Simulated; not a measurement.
input.yaml

```yaml
crystal:
  lattice:
    - [0.0, 1.7330608651, 1.7330608651]
    - [1.7330608651, 0.0, 1.7330608651]
    - [1.7330608651, 1.7330608651, 0.0]
  atoms:
    - { symbol: Ni, position: [0.0, 0.0, 0.0] }
hamiltonian:
  xc: r2scan
  pseudopotentials:
    kind: paw
    paw:
      Ni: "pseudopotentials/Ni.paw"
basis:
  ecutwfc: 500
  fft_grid_basis: typed
kpoints:
  mp_grid: { grid: [15, 15, 15], shift: [0, 0, 0] }
magnetization:
  spin_polarized: false
scf:
  occupations: { method: fermi_dirac, width: 0.3 }
  lower_state_search: "off"
output:
  stress: true
  write_density: true
  write_potential: true
  elf: true
  volumetric_format: npy
```

and its output:

```
Engine: dft, aarch64-unknown-linux-gnu
Pseudopotentials: kind: paw
Pseudopotential: Ni, paw, valence charge 18, recommended cutoff 500 eV (meta_gga) 
Functional definition: r2SCAN
  parameter k0 = 0.174
  parameter k1 = 0.065
  parameter a1 = 4.9479
  exchange = r2scan_x(k0 = k0, k1 = k1, a1 = a1)
  correlation = r2scan_c
Crystal: 1 atoms, lattice volume = 10.410 Å³
Basis set: ecut = 500 eV, 259 PW (Γ), exchange–correlation on 72×72×72 points (64 copies of the dense FFT grid, shifted against one another)
Bands: 13, of which v1, the nominal top of the filled ones, is band 9 counted from 1 (8 counted from 0)
Symmetry: 48 space group operations
Space group: Fm-3m (ITA 225), of the structure as read, at distance tolerance 2.2e-5 Å
k-points: 120 of 3375
Non-local potential: Ni, projectors of the file, l = 0: 3, l = 1: 2, l = 2: 3, l = 3: 1
PAW form: soft (Blöchl's): semilocal exchange-correlation on the pseudo side does not see the compensation charge
PAW frozen core: Ni, regenerated for the run's functional (the file was generated under x = pbe(κ = 0.804, μ = 0.2195149727645171), c = pbe(β = 0.06672455060314922))
PAW one-centre angular grid: Ni, 590 points (default); XC on 160 Gauss nodes
Initial density: superposition of atomic densities (neutral atoms: chi_scale 0, normalization atom), corrected by the library's trained network
Initial wavefunctions: pseudopotential atomic-orbital guess
Functional: x = r2scan, c = r2scan; τ floored in thin density (d = 2e-4 eV/Å³)
SCF iter   1: F=-5845.442841 eV  HF=-5845.396223 eV  |F-HF|=4.66e-2  |Δ(HF+E_count)|=         —  Δρ=1.81e-2  dr2=1.86e-2  dr2_τ=3.15e-2  ethr=1.77e-3  ⟨swp⟩=4.7  Hψ=8059  notcnv=0
SCF iter   2: F=-5845.445245 eV  HF=-5845.450694 eV  |F-HF|=5.45e-3  |Δ(HF+E_count)|=   5.45e-2  Δρ=7.52e-3  dr2=2.60e-3  dr2_τ=2.69e-4  ethr=1.04e-4  ⟨swp⟩=2.3  Hψ=4344  notcnv=0
SCF iter   3: F=-5845.447858 eV  HF=-5845.450293 eV  |F-HF|=2.44e-3  |Δ(HF+E_count)|=   4.01e-4  Δρ=8.73e-3  dr2=4.45e-3  dr2_τ=1.58e-5  ethr=1.44e-5  ⟨swp⟩=2.0  Hψ=3099  notcnv=0
SCF iter   4: F=-5845.449541 eV  HF=-5845.449908 eV  |F-HF|=3.68e-4  |Δ(HF+E_count)|=   3.85e-4  Δρ=2.71e-3  dr2=4.39e-4  dr2_τ=1.07e-6  ethr=1.44e-5  ⟨swp⟩=2.0  Hψ=2685  notcnv=0
SCF iter   5: F=-5845.449689 eV  HF=-5845.449867 eV  |F-HF|=1.78e-4  |Δ(HF+E_count)|=   4.15e-5  Δρ=1.97e-3  dr2=2.33e-4  dr2_τ=1.43e-6  ethr=2.44e-6  ⟨swp⟩=1.0  Hψ=2192  notcnv=0
SCF iter   6: F=-5845.449821 eV  HF=-5845.449833 eV  |F-HF|=1.13e-5  |Δ(HF+E_count)|=   3.43e-5  Δρ=5.14e-4  dr2=1.66e-5  dr2_τ=1.88e-7  ethr=1.29e-6  ⟨swp⟩=1.7  Hψ=2424  notcnv=0
SCF iter   7: F=-5845.449821 eV  HF=-5845.449821 eV  |F-HF|=1.79e-7  |Δ(HF+E_count)|=   1.16e-5  Δρ=7.18e-5  dr2=3.57e-7  dr2_τ=6.92e-9  ethr=9.22e-8  ⟨swp⟩=2.3  Hψ=2287  notcnv=0
SCF iter   8: F=-5845.449821 eV  HF=-5845.449821 eV  |F-HF|=1.97e-9  |Δ(HF+E_count)|=   2.83e-8  Δρ=8.20e-6  dr2=4.55e-9  dr2_τ=1.13e-10  ethr=5.56e-10  ⟨swp⟩=9.7  Hψ=11854  notcnv=0
SCF 1 converged in 8 iterations: F = -5845.449821 eV  dr2 = 4.55e-9
SCF converged after 8 iterations
Free energy (F): -5845.449821 eV
Harris-Foulkes:  -5845.449821 eV  (|F-HF|=1.97e-9)
Internal energy: -5845.000951 eV  (E = F + TS)
E sigma→0 (E₀):  -5845.225386 eV
Entropy (-TS):   -0.448870 eV (-448.870 meV/atom)
Fermi energy:    18.940276 eV
--- Per-component energies (eV) ---
  E_band       = -292.491356
  E_kinetic    = 282.834341
  E_local      = -3372.027947  (includes V_loc(G=0)·N_el)
  E_nonlocal   = 640.789214
  E_hartree    = 1412.652910
  E_xc         = -78.988485
  E_vxc        = -117.242941  (∫ρ·V_xc dr)
  E_paw        = -1644.292576  (= ΣΔE_a)
  E_vpaw       = -560.833176  (= ΣTr[D̂ρ^β])
  E_aug_tail   = 0.000243  (compensation charges beyond the density's cutoff)
  E_vtau       = 8.677944  (kinetic-family band-sum trace: ∫τ·v_τ [+ j·A + Jᵃ·Aᵃ] dr)
  E_ewald      = -3085.668583
  E_core_change = -0.300069  (= ΣΔE_core)
  E_smearing   = -0.448870  (= −TS)
  E_closure    = 0.000000  (closes the sum)
  Σ components = -5845.449821   (vs F -5845.449821, Δ=0.00e0)
--- Stress (GPa, compression-positive) ---
        2.826241      -0.000000       0.000000
        0.000000       2.826241      -0.000000
        0.000000      -0.000000       2.826241
  P = ⅓ Tr σ = 2.8262 GPa (28.262 kbar)
--- Band table (eV; the first three rows and the last of 120) ---
  k-point 0: bands = ["-87.9855", "-46.7475", "-46.7475", "-46.7475", "9.1711", "16.7400", "16.7400", "16.7400", "17.8849", "17.8849", "43.5791", "48.3399", "48.3399"]
  k-point 1: bands = ["-87.9837", "-46.7593", "-46.7492", "-46.7492", "9.3584", "16.6858", "16.7831", "16.7831", "17.8663", "17.8663", "43.0523", "46.2008", "47.8922"]
  k-point 2: bands = ["-87.9785", "-46.7925", "-46.7539", "-46.7539", "9.9081", "16.5443", "16.8852", "16.8852", "17.8375", "17.8375", "40.5399", "44.8548", "47.1370"]
  k-point 119: bands = ["-87.9290", "-46.9315", "-46.9193", "-46.8462", "14.9919", "15.7371", "16.0960", "17.8074", "18.9281", "26.8614", "27.0799", "29.9567", "31.7565"]
```

Launched by

```sh
dft run input.yaml --threads 2 --pin off --max-ram 5120MiB --backend cpu --events-out ev --progress --plain --runs-dir out
```

On 2 threads of Arm Neoverse V1 (shared host) this took about 2.1 s of wall time and 3.9 s of CPU time, with 0.3 GiB at the peak.
